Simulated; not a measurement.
Molecular dynamics on a 2×2×1 supercell (16 atoms) of In2AsN (ordering on zincblende), relaxed with r2SCAN. Forces come from r2SCAN: Langevin thermostat and barostat (NPT), 800 K, steps of 1 fs. Spin polarisation is off, nuclei are classical, and the run is far too short for thermal averages. The structure comes from a prototype and may be hypothetical.

```yaml
crystal:
  lattice:
    - [7.8582587565, 0.0, 0.0]
    - [0.0, 7.8582587565, 0.0]
    - [0.0, 0.0, 5.5226330417]
  atoms:
    - { symbol: "N", position: [0.0, 0.0, 0.0] }
    - { symbol: In, position: [0.0, 0.25, 0.8002685203] }
    - { symbol: As, position: [0.25, 0.25, 0.5] }
    - { symbol: In, position: [0.25, 0.0, 0.1997314797] }
    - { symbol: "N", position: [0.0, 0.5, 0.0] }
    - { symbol: In, position: [0.0, 0.75, 0.8002685203] }
    - { symbol: As, position: [0.25, 0.75, 0.5] }
    - { symbol: In, position: [0.25, 0.5, 0.1997314797] }
    - { symbol: "N", position: [0.5, 0.0, 0.0] }
    - { symbol: In, position: [0.5, 0.25, 0.8002685203] }
    - { symbol: As, position: [0.75, 0.25, 0.5] }
    - { symbol: In, position: [0.75, 0.0, 0.1997314797] }
    - { symbol: "N", position: [0.5, 0.5, 0.0] }
    - { symbol: In, position: [0.5, 0.75, 0.8002685203] }
    - { symbol: As, position: [0.75, 0.75, 0.5] }
    - { symbol: In, position: [0.75, 0.5, 0.1997314797] }
kpoints:
  mp_grid: { grid: [2, 2, 2] }
hamiltonian:
  xc: r2scan
scf:
  occupations: { method: fermi_dirac, width: 0.069 }
md:
  ensemble: npt_langevin
  temperature: 800
  timestep: 1.0
  n_steps: 30
  initial_velocities: maxwell_boltzmann
  seed: 6318
```

Run as `dft run input.yaml --threads 4 --pin off --max-ram 3686MiB --backend cpu --events-out ev --progress --plain --runs-dir out`. Wall time 6.8 min on 4 threads of Arm Neoverse V1, on a shared host, load about 0.6 per core; peak host memory 2.2 GiB.

```
step  t (fs)  T (K)  free energy F from step 0 (meV/atom)  kinetic energy (meV/atom)  pressure (GPa)  volume (Å³/atom)  largest force (eV/Å)
   0       0    750                                   0.0                       96.9            0.62             21.31                  0.08
   1       1    777                                   0.2                      100.5            0.65             21.32                  0.14
   2       2    763                                   0.8                       98.7            0.64             21.32                  0.25
   3       3    728                                   1.6                       94.2            0.64             21.32                  0.37
   4       4    715                                   2.8                       92.5            0.66             21.32                  0.51
   5       5    701                                   4.3                       90.6            0.70             21.32                  0.65
   6       6    704                                   6.1                       91.0            0.74             21.31                  0.77
   7       7    706                                   8.0                       91.3            0.76             21.32                  0.89
   8       8    686                                  10.2                       88.7            0.77             21.32                  0.99
   9       9    669                                  12.5                       86.5            0.76             21.33                  1.09
  10      10    676                                  14.9                       87.4            0.75             21.35                  1.18
  11      11    662                                  17.4                       85.6            0.71             21.37                  1.26
  12      12    698                                  19.9                       90.3            0.72             21.38                  1.32
  13      13    650                                  22.3                       84.0            0.69             21.40                  1.37
  14      14    628                                  24.7                       81.1            0.68             21.41                  1.42
  15      15    563                                  26.9                       72.8            0.63             21.42                  1.45
  16      16    567                                  29.1                       73.3            0.63             21.43                  1.48
  17      17    576                                  31.4                       74.4            0.61             21.45                  1.50
  18      18    602                                  33.6                       77.8            0.60             21.46                  1.52
  19      19    534                                  35.8                       69.0            0.51             21.49                  1.52
  20      20    505                                  37.7                       65.2            0.42             21.51                  1.49
  21      21    507                                  39.3                       65.6            0.33             21.55                  1.43
  22      22    458                                  40.8                       59.2            0.19             21.58                  1.41
  23      23    475                                  42.1                       61.4            0.08             21.62                  1.43
  24      24    500                                  43.3                       64.6           -0.02             21.65                  1.44
  25      25    459                                  44.5                       59.4           -0.15             21.68                  1.46
  26      26    443                                  45.6                       57.3           -0.24             21.71                  1.47
  27      27    449                                  46.5                       58.1           -0.31             21.73                  1.48
  28      28    414                                  47.3                       53.5           -0.43             21.76                  1.49
  29      29    430                                  48.0                       55.6           -0.55             21.79                  1.49
  30      30    421                                  48.8                       54.4           -0.67             21.83                  1.50
```

The temperature starts at 750 K, is lowest at step 28 (414 K, 28 fs) and ends at 421 K. The thermostat hasn't had time to restore it. The atoms start on their lattice sites with kinetic energy alone, so much of it first passes into potential energy.

Positions (Å) and forces (eV/Å) at step 30:
```
cell (Å): 7.921 0.000 0.000; 0.000 7.921 0.000; 0.000 0.000 5.567
N   -0.087   0.079   0.073     0.445  -0.412  -0.369
In  -0.054   2.045   4.378    -0.087  -1.188   0.915
As   1.903   2.137   2.808     0.638  -0.971  -0.037
In   1.998   0.015   1.225    -0.520   0.943  -0.923
N    0.034   3.847   0.060    -0.280   0.552  -0.356
In  -0.036   5.733   4.490     0.149   1.260  -0.066
As   1.924   5.964   2.735     0.100  -0.516   0.919
In   1.992   3.976   1.082     0.314   0.191  -0.072
N    3.916  -0.056   0.036     0.273   0.453  -0.018
In   3.947   1.983   4.391    -0.218  -0.214   0.544
As   5.920   2.086   2.726    -0.365  -0.636   0.706
In   5.944   0.020   1.251     0.018   0.037  -1.025
N    3.904   3.900   0.018     0.692   0.400  -0.373
In   3.972   5.954   4.450    -0.615  -0.242   0.332
As   5.910   5.916   2.790     0.283  -0.279   0.131
In   6.006   3.940   1.078    -0.827   0.620  -0.309
```
